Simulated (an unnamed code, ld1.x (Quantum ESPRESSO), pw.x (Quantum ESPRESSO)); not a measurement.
## From atom to crystal: PAW potential for Hf (Z = 72)

Hf (Z = 72), PAW, made with ld1.x (Quantum ESPRESSO) 7.5 (LDA (PW92), scalar-relativistic). Core [Kr] 4d10 4f14, reference 5s2 5p6 5d2 6s2 6p0. Waves: 5s (bound): rcut 1.75, rcutus 2.30 bohr; 6s (bound): rcut 1.75, rcutus 2.30 bohr; 5p (bound): rcut 2.10, rcutus 2.30 bohr; 6p (bound, empty): rcut 2.10, rcutus 2.30 bohr; 5d (bound): rcut 2.05, rcutus 2.55 bohr; 5d channel at 1.2 Ry: rcut 2.05, rcutus 2.55 bohr. Local part: all-electron potential smoothed inside 1.95 bohr (lloc = -1). Core correction: Bessel-smoothed model core, default radius (core density twice the valence density). Augmentation charge: PSQ, inside the norm-conserving radii.

Crystal test: diamond Hf in pw.x 7.5, no spin, 8³ k-points, Fermi–Dirac smearing 0.01 Ry, cutoffs 40/320 Ry. The lattice is a test structure that the element need not adopt, and mesh and smearing are coarse.

pw.x input:

```
&control
  calculation='scf', prefix='x', pseudo_dir='./', outdir='./tmp', tstress=.true., disk_io='none'
/
&system
  ibrav=0, nat=2, ntyp=1, ecutwfc=40, ecutrho=320, nbnd=21,
  occupations='smearing', smearing='fd', degauss=0.01
/
&electrons
  conv_thr=1e-09, mixing_beta=0.4, electron_maxstep=70
/
ATOMIC_SPECIES
Hf 1.0 Hf.UPF
CELL_PARAMETERS angstrom
  0.00000000 3.11906393 3.11906393
  3.11906393 0.00000000 3.11906393
  3.11906393 3.11906393 0.00000000
ATOMIC_POSITIONS crystal
Hf 0.0000 0.0000 0.0000
Hf 0.2500 0.2500 0.2500
K_POINTS automatic
8 8 8 0 0 0
```

```bash
pw.x < Hf.scf.in > Hf.scf.out
```

Task: How does the run end?

Result: Failed (cdiaghg: S matrix not positive definite). The atomic test gives a lowest overlap eigenvalue of -2.05 in the d channel. The ghost test of this file was not conclusive. Its overlap operator is not positive definite. Atomic configuration tests: test run stopped at test 2 of 9 (negative rho). The logarithmic derivative shows an extra or strongly shifted pseudo pole above the reference energy (d near -0.00 Ry). The log shows:

```
Message from routine setup:
     using ibrav=0 with symmetry is DISCOURAGED, use correct ibrav instead
     lattice parameter (alat)  =       8.3356  a.u.
     unit-cell volume          =     409.5429 (a.u.)^3
     number of electrons       =        24.00
     number of Kohn-Sham states=           21
     kinetic-energy cutoff     =      40.0000  Ry
     charge density cutoff     =     320.0000  Ry
     scf convergence threshold =      1.0E-09
     Exchange-correlation= SLA  PW   NOGX NOGC
     number of k points=    29  Fermi-Dirac smearing, width (Ry)=  0.0100
     iteration #  1     ecut=    40.00 Ry     beta= 0.40
     Error in routine cdiaghg (83):
     S matrix not positive definite
```
